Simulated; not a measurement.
Theory: DFT PBE, scalar-relativistic, plane waves, PAW. Cutoff 420 eV, Γ-centred meshes of about 0.25 Å⁻¹ or finer for metals and 0.3 Å⁻¹ for insulators (2π included), Gaussian smearing. No spin polarisation.

All energies are static (0 K, no zero-point motion).

Two forms of ZnCdS2 were relaxed alike.

A. Space group I-42d (No. 122), tetragonal, a = 5.706 Å, c = 11.245 Å. Zn is surrounded by 4 S at 2.37 Å; Cd is surrounded by 4 S at 2.56 Å; S is surrounded by 2 Zn at 2.37 Å and 2 Cd at 2.56 Å.

B. Space group Pna2_1 (No. 33), orthorhombic, a = 6.932 Å, b = 8.055 Å, c = 6.564 Å. Around Zn lie 4 S at 2.36–2.37 Å; around Cd lie 4 S at 2.56–2.57 Å; S on its first site is surrounded by 2 Zn at 2.37 Å and 2 Cd at 2.57 Å; S on its second site is surrounded by 2 Zn at 2.36–2.37 Å and 2 Cd at 2.56 Å.

Question: Which is lower in energy, and by how much?

Answer: They are level within the accuracy (1 meV/atom apart, with B the lower in these runs). A has the chalcopyrite type, space group I-42d (No. 122), 22.9 Å³/atom and a gap of 1.42 eV on its mesh; B has Zn and Cd ordered on wurtzite sites, space group Pna2_1 (No. 33), 22.9 Å³/atom and a gap of 1.49 eV. Both come from trial cells of a structure search.

Kohn–Sham gaps at this level usually fall short of measured ones. With atoms moved at random, B came back. A had no clear such test and can be a saddle point.

Of two of the runs behind this (PBE cell relaxation; inputs of 8 to 16 atoms), the shorter took 2.3 min of wall time and the longer 5.8 min, on 1 to 4 threads of AMD EPYC 7571. Launch command of the longer: `dft run input.yaml --threads 1 --pin off --max-ram 2560MiB --backend cpu --events-out ev --progress --plain --runs-dir out`. The hosts were shared with other jobs. The program was a development build.
